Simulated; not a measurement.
Computed with DFT PBE, scalar-relativistic, plane waves, PAW. All cells share a 420 eV cutoff and Γ-centred k meshes spaced at most about 0.3 Å⁻¹ (about 0.25 or finer for metals, 2π included). No spin polarisation.

Temperature and zero-point effects are left out.

Problem. Order these relaxed structures of TlSi2 by energy, lowest first, with the energy over the lowest of them.
A.

```xyz
3
Lattice="0.0000 3.3371 3.3371 3.3371 0.0000 3.3371 3.3371 3.3371 0.0000" Properties=species:S:1:pos:R:3 pbc="T T T"
Tl    0.0000    0.0000    0.0000
Si    1.6686    1.6686    1.6686
Si    5.0057    5.0057    5.0057
```

B.

```xyz
9
Lattice="8.5059 0.0000 0.0000 -4.2529 7.3663 0.0000 0.0000 0.0000 3.7661" Properties=species:S:1:pos:R:3 pbc="T T T"
Tl    0.0000    4.9109    0.0000
Tl    4.2529    2.4554    0.0000
Tl    0.0000    0.0000    1.8830
Si    2.4295    0.0000    0.0000
Si    3.0382    5.2623    0.0000
Si   -1.2147    2.1040    0.0000
Si    3.8590    0.0000    1.8830
Si    2.3235    4.0243    1.8830
Si   -1.9295    3.3420    1.8830
```

C.

```xyz
3
Lattice="1.9112 1.1035 5.8135 -1.9112 1.1035 5.8135 0.0000 -2.2069 5.8135" Properties=species:S:1:pos:R:3 pbc="T T T"
Tl    0.0000    0.0000   13.7553
Si    0.0000    0.0000   17.0687
Si    0.0000    0.0000    4.6492
```

D.

```xyz
6
Lattice="0.0000 3.9391 3.9391 3.9391 0.0000 3.9391 3.9391 3.9391 0.0000" Properties=species:S:1:pos:R:3 pbc="T T T"
Tl    3.9391    3.9391    3.9391
Tl    5.9087    5.9087    5.9087
Si    0.9848    0.9848    0.9848
Si    0.9848    2.9543    2.9543
Si    2.9543    2.9543    0.9848
Si    2.9543    0.9848    2.9543
```

Solution. C (0 meV/atom), D (280 meV/atom), B (424 meV/atom), A (729 meV/atom). Forms: C R3m; D cubic Laves (C15) type, Fd-3m; B P-62m; A fluorite type, Fm-3m. Counting Si atoms around Tl (those within 1.25 times the shortest such distance or 1.15 times the sum of covalent radii; a plus sign parts nearer from farther groups; the shortest distance is added where it exceeds 1.18 times the sum of covalent radii; a slash parts the counts of unlike sites): C has Tl 7+3 from 3.3 Å; D has Tl 12 from 3.3 Å; B has Tl 6 from 3.1 Å/9 from 3.1 Å; A has Tl 8. C holds Si–Si nets (shortest 2.34 Å); B holds Si–Si chains (shortest 2.36 Å) (bonds between like non-metal atoms; other contacts aren't counted). All come from invented guesses. Even the lowest of the cells shown lies +0.24 eV/atom against the elements.

These runs have no spin–orbit coupling, which can matter for Tl. Cells relaxed within their symmetry can be saddle points. Some structure types and database cells were kept out of the candidates from the start, so a known form may be missing.
